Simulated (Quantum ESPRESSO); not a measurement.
Crystal: TiAs.

```
Ti As
1.0
     0.00000    2.88157    2.88157
     2.88157    0.00000    2.88157
     2.88157    2.88157    0.00000
Ti As
1 1
Direct
  0.00000 0.00000 0.00000
  0.75000 0.75000 0.75000
```

The cell was built by a generator and needn't be a form met in nature.

```yaml
Program: Quantum ESPRESSO 7.5
Task: single point
Functional: PBE
Potentials_or_basis: SSSP 1.3 efficiency PBE
Cutoff: 748 eV
Density_cutoff: 5987 eV
k_mesh: 8 × 8 × 8
Occupations: fermi-dirac, width 0.05 eV
Spin: no spin polarisation
```

On this cell: pressure 0.2 GPa; largest force zero by symmetry; band gap on the k mesh none (metal or under the smearing width).

The same run follows on a disturbed copy (atoms moved at random, drawn with an rms of 0.05 Å):

```
Ti As
1.0
     0.00000    2.88157    2.88157
     2.88157    0.00000    2.88157
     2.88157    2.88157    0.00000
Ti As
1 1
Cartesian
  0.0120 -0.0091 0.0059
  4.2789 4.2869 4.3516
```

Problem. What changes?

Solution. The energy (extrapolated to zero smearing) moves by +9.0 meV/atom; pressure 0.3 GPa; largest force 0.579 eV/Å; band gap on the k mesh none (metal or under the smearing width).

Forces in eV/Å, atoms in the order of the input:
```
Ti  -0.471 -0.249  0.227
As   0.471  0.249 -0.227
```

Stress tensor (GPa, compression positive):
```
 0.24  0.96 -1.07
 0.96  0.36 -2.11
-1.07 -2.11  0.36
```

Of two timed runs behind this (PBE single point; inputs of 2 atoms), the shorter took 24 s of wall time and the longer 2.6 min, on one thread of Arm Neoverse V1. Launch command: `OMP_NUM_THREADS=1 pw.x -in pw.in > pw.out`. The hosts were shared with other jobs, which can slow a run.
